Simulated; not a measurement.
Theory: DFT PBE, scalar-relativistic, plane waves, PAW. Settings: cutoff 420 eV, Γ-centred meshes spaced at most about 0.3 Å⁻¹, and about 0.25 Å⁻¹ or finer for metals (2π included), Gaussian smearing. No spin polarisation.

Each guess is relaxed in cell and atoms at zero pressure, on a coarse mesh first where it starts far from rest and then on a converged one. The steps can't lower the symmetry of the start, but it can rise. Energies are static (0 K, no zero-point motion).

Two unrelaxed guesses for Ta2H3:

Guess 1.

```
Ta H
1.0
     2.97653    0.00000    0.00000
     0.00000    2.97653    0.00000
     0.00000    0.00000    5.51572
Ta H
2 3
Direct
  0.50000 0.00000 0.25601
  0.00000 0.50000 0.74399
  0.00000 0.00000 0.00000
  0.50000 0.00000 0.63162
  0.00000 0.50000 0.36838
```

Guess 2.

```
Ta H
1.0
     3.58560    0.00000    0.00000
    -1.79280    3.10522    0.00000
     0.00000    0.00000    6.19717
Ta H
2 3
Direct
  0.00000 0.00000 0.27563
  0.00000 0.00000 0.72437
  0.00000 0.00000 0.50000
  0.33333 0.66667 0.00000
  0.66667 0.33333 0.00000
```

**Question.** Where do they end, and which end is lower?

**Answer.** Guess 1 ends lower, by 0.66 eV/atom. Guess 1: P-4m2 at 9.8 Å³/atom → P-4m2 at 8.6 Å³/atom; Guess 2: P6/mmm at 13.8 Å³/atom → P6/mmm at 9.9 Å³/atom. Counting H atoms around Ta (those within 1.25 times the shortest such distance or 1.15 times the sum of covalent radii, 1.27 where that leaves under three; a plus sign parts nearer from farther groups), the end of guess 1 has Ta 7 and the end of guess 2 has Ta 1+6. End of guess 1. Conventional cell: a = 3.021 Å, c = 4.730 Å. Ta is surrounded by 3 H at 1.95–1.98 Å, 4 H at 2.16 Å, 1 H at 2.75 Å and 12 Ta at 3.02–3.25 Å; H on a site of symmetry -4m2 is surrounded by 4 Ta at 1.95 Å and 4 H at 2.14 Å; H on a site of symmetry 2mm has 1 Ta at 1.98 Å, 2 H at 2.14 Å and 4 Ta at 2.16 Å. End of guess 2. Conventional cell: a = 2.943 Å, c = 6.622 Å. Around Ta lie 1 H at 1.79 Å, 6 H at 2.28 Å and 7 Ta at 2.94–3.05 Å; H on a site of symmetry 6/mmm is surrounded by 2 Ta at 1.79 Å; around H on a site of symmetry -6m2 lie 3 H at 1.70 Å and 6 Ta at 2.28 Å.

Ends held by symmetry can be saddle points. Neither end is the lowest form computed: that has the La2O3 (A sesquioxide) type, space group P-3m1 (No. 164) and lies 60 meV/atom below the better end. These runs have no spin–orbit coupling, which can matter for Ta. With hydrogen, zero-point motion can shift such differences by 10 meV/atom or more. Some types were kept out of the candidates beforehand, so the set may lack a known form.
